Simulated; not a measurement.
Fluorite ZrO₂, relaxed with r2SCAN: space group Fm-3m (No. 225), cubic; a = 5.089 Å in the conventional setting, 10.99 Å³ an atom. Zr is surrounded by 8 O at 2.20 Å; O is surrounded by 4 Zr at 2.20 Å. It was then strained (uniaxial along z, other directions held), atoms relaxed again within the symmetry left. Unstrained, HSE06 gives 4.980 eV (X → Γ, 6×6×6 mesh), and the band edges keep their places in every row. Only one sign of strain is shown, since it lowers the symmetry, and equivalent edge states can then move with another slope on the other side. Stress is positive in compression. Calculated for a static, non-magnetic cell.

Axes as in this cell:
```xyz
3
Lattice="0.0000 2.5447 2.5447 2.5447 0.0000 2.5447 2.5447 2.5447 0.0000" Properties=species:S:1:pos:R:3 pbc="T T T"
Zr    0.0000    0.0000    0.0000
O     1.2724    1.2724    1.2724
O     3.8171    3.8171    3.8171
```

| strain (%) | ε | ΔE_g, HSE06 (eV) | Δσ_zz, r2SCAN (GPa) |
| --- | --- | --- | --- |
| +0.5 | +0.0050 | -0.060 | -2.79 |
| +1.0 | +0.0100 | -0.121 | -5.52 |
| +2.0 | +0.0200 | -0.247 | -10.82 |
| +3.77 | +0.0377 | -0.479 | -19.66 |
| +4.0 | +0.0400 | -0.510 | -20.76 |

**Question.** Fit ΔE_g = a x + b x² to these rows by least squares, with x = ε.

**Answer.** The normal equations take Σx² = 3.546e-03, Σx³ = 1.267e-04, Σx⁴ = 4.751e-06, ΣxΔE = -4.491e-02 and Σx²ΔE = -1.609e-03, and give a = -11.92 eV, b = -20.8 eV; the largest residual is 0.000 eV.

**Question.** Fit the change of σ_zz in the same way.

**Answer.** Δσ_zz = -563.1 x + (1102) x² GPa. The slope, 563 GPa, is C₁₁ in these axes.

**Question.** Predict the withheld row at +3.0 % (x = +0.0300).

**Answer.** ΔE_g ≈ -11.92 × (+0.0300) + (-20.8) × (+0.0300)² = -0.376 eV, and Δσ_zz ≈ -15.90 GPa. The runs give -0.377 eV and -15.89 GPa, off by -0.001 eV and +0.01 GPa.

Wall-clock times with 3 atoms in the input: r2SCAN single point (7 runs), 0.58 to 2 s each on 2 to 4 threads; HSE06 single point (7 runs), 11 to 27 s each on 2 to 4 threads, plus one NVIDIA H100 GPU for 5 of the runs. They ran on 2 to 4 threads of AMD EPYC 7R13 (Zen 3) or AMD EPYC 9R45 (Zen 5), where recorded, plus one NVIDIA H100 GPU for 5 of the runs. This isn't a like-for-like benchmark. Some hosts were shared with other jobs. The program was a development build.
